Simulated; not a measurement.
A plane-wave DFT run (scalar-relativistic PAW potentials unless the input names others): input and command.

```yaml
crystal:
  lattice:
    - [0.0, 3.5255952469, 3.5255952469]
    - [3.5255952469, 0.0, 3.5255952469]
    - [3.5255952469, 3.5255952469, 0.0]
  atoms:
    - { symbol: Sn, position: [0.5, 0.5, 0.5] }
    - { symbol: Sn, position: [0.25, 0.25, 0.25] }
    - { symbol: Sn, position: [0.75, 0.75, 0.75] }
    - { symbol: C, position: [0.0, 0.0, 0.0] }
basis:
  ecutwfc: 420
kpoints:
  mp_grid: { grid: [12, 12, 12] }
hamiltonian:
  xc: pbe
scf:
  occupations: { method: gaussian, width: 0.1 }
  conv_thr: 0.3
  max_iter: 50
output:
  forces: true
  eigenvalues: true
  stress: true
relax:
  adjacent_minimum: "off"
  f_tol: 0.01
  max_steps: 80
  cell: { stress_tol: 0.05 }
```

```bash
dft run input.yaml --threads 1 --pin off --max-ram 2560MiB --backend cpu --events-out ev --progress --plain --runs-dir out
```

**Question.** What will the program do with this input?

**Answer.** The program refuses it, because of a keyword of another program (scf.conv_thr: not typed → 0.3). Without that key it is accepted.

Abridged log:
```
Error: YAML parse error: error: line 19 column 3: unknown field `conv_thr`, expected one of max_iter, algorithm, n_extra_bands, self_checks, convergence, lower_state_search, omitted_lower_state_checks, lower_solution_reach, mixing, occupations, eigensolver, initial_density, exx
  --> <input>:19:3
   |
17 | scf:
18 |   occupations: { method: gaussian, width: 0.1 }
19 |   conv_thr: 0.3
   |   ^ unknown field `conv_thr`, expected one of max_iter, algorithm, n_extra_bands, self_checks, convergence, lower_state_search, omitted_lower_state_checks, lower_solution_reach, mixing, occupations, eigensolver, initial_density, exx
20 |   max_iter: 50
21 | output:
   |
```